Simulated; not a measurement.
# How settings move the G0W0 gap of SrCl2 (CdCl2 type)

SrCl2, CdCl2 type (no longer in that coordination), relaxed with r2SCAN+rVV10; one-shot G0W0 without spin-orbit coupling. Note: simulated data, non-magnetic, for a generated structure that need not be the stable one. The cell started from the CdCl2 type prototype, but the relaxation took it to the higher symmetry Fm-3m (No. 225), so the name no longer describes it.

```cif
data_structure
_symmetry_space_group_name_H-M 'Fm-3m'
_symmetry_Int_Tables_number 225
_cell_length_a 6.9507
_cell_length_b 6.9507
_cell_length_c 6.9507
_cell_angle_alpha 90.000
_cell_angle_beta 90.000
_cell_angle_gamma 90.000
_cell_volume 335.80
loop_
_atom_site_label
_atom_site_type_symbol
_atom_site_symmetry_multiplicity
_atom_site_Wyckoff_symbol
_atom_site_fract_x
_atom_site_fract_y
_atom_site_fract_z
_atom_site_occupancy
Sr1 Sr 4 a 0.00000 0.00000 0.00000 1
Cl1 Cl 8 c 0.75000 0.25000 0.75000 1
```

Gaps are read over the mesh points alone. G0W0 values are finite-basis, finite-mesh values.
```json
{"start": "PBE", "potentials": "PAW", "frequency model": "contour deformation", "mesh": "4×4×4", "empty bands": "136", "screening cutoff (eV)": "80", "Kohn-Sham gap (eV)": "5.39", "G0W0 gap (eV)": "7.33", "rough cost": "60 core-seconds"}
{"start": "PBE", "potentials": "PAW", "frequency model": "contour deformation", "mesh": "4×4×4", "empty bands": "315", "screening cutoff (eV)": "140", "Kohn-Sham gap (eV)": "5.39", "G0W0 gap (eV)": "7.51", "rough cost": "5 core-minutes"}
{"start": "PBE", "potentials": "PAW", "frequency model": "contour deformation", "mesh": "4×4×4", "empty bands": "580", "screening cutoff (eV)": "210", "Kohn-Sham gap (eV)": "5.39", "G0W0 gap (eV)": "7.60", "rough cost": "25 core-minutes"}
{"start": "HSE06", "potentials": "PAW", "frequency model": "contour deformation", "mesh": "4×4×4", "empty bands": "315", "screening cutoff (eV)": "140", "Kohn-Sham gap (eV)": "6.67", "G0W0 gap (eV)": "8.09", "rough cost": "11 core-minutes"}
{"start": "LDA", "potentials": "PAW", "frequency model": "contour deformation", "mesh": "4×4×4", "empty bands": "315", "screening cutoff (eV)": "140", "Kohn-Sham gap (eV)": "4.92", "G0W0 gap (eV)": "7.37", "rough cost": "5 core-minutes"}
{"start": "r2SCAN", "potentials": "PAW", "frequency model": "contour deformation", "mesh": "4×4×4", "empty bands": "315", "screening cutoff (eV)": "140", "Kohn-Sham gap (eV)": "5.98", "G0W0 gap (eV)": "7.83", "rough cost": "6 core-minutes"}
{"start": "PBE", "potentials": "PAW", "frequency model": "Godby-Needs pole", "mesh": "4×4×4", "empty bands": "315", "screening cutoff (eV)": "140", "Kohn-Sham gap (eV)": "5.39", "G0W0 gap (eV)": "7.48", "rough cost": "8 core-minutes"}
{"start": "PBE", "potentials": "PAW", "frequency model": "contour deformation", "mesh": "6×6×6", "empty bands": "136", "screening cutoff (eV)": "80", "Kohn-Sham gap (eV)": "5.39", "G0W0 gap (eV)": "7.33", "rough cost": "8 core-minutes"}
{"start": "PBE", "potentials": "norm-conserving", "frequency model": "contour deformation", "mesh": "4×4×4", "empty bands": "315", "screening cutoff (eV)": "140", "Kohn-Sham gap (eV)": "5.39", "G0W0 gap (eV)": "7.53", "rough cost": "9 core-minutes"}
```

G0W0 moves the gap on the mesh from 5.39 eV (PBE) to 7.60 eV (F to Γ). Renormalisation factors Z lie between 0.79 and 0.85.

Raising bands and cutoff together moves the gap by +0.18 eV (80 to 140 eV), then +0.09 eV (140 to 210 eV); the last step is still large, so the basis limit isn't reached. Starting from HSE06 (6.67 eV against PBE's 5.39 eV) gives 8.09 eV, +0.58 eV from G0W0@PBE at the same screening cutoff. Starting from LDA (4.92 eV against PBE's 5.39 eV) gives 7.37 eV, -0.14 eV from G0W0@PBE at the same screening cutoff. Starting from r2SCAN (5.98 eV against PBE's 5.39 eV) gives 7.83 eV, +0.32 eV from G0W0@PBE at the same screening cutoff. The Godby-Needs plasmon pole differs from contour deformation by -0.03 eV. A 6×6×6 mesh in place of 4×4×4 changes the opening over PBE by 0.00 eV (the gap on the mesh by 0.00 eV). Norm-conserving potentials (wave cutoff 925 eV against 420 eV) shift the quasiparticle gap by +0.02 eV and the PBE gap by 0.00 eV. r2SCAN runs take a wave cutoff of 500 eV.

Hardware used for the timed runs behind this: 2 threads of Arm Neoverse V1. The hosts were shared with other jobs. The program was a development build.
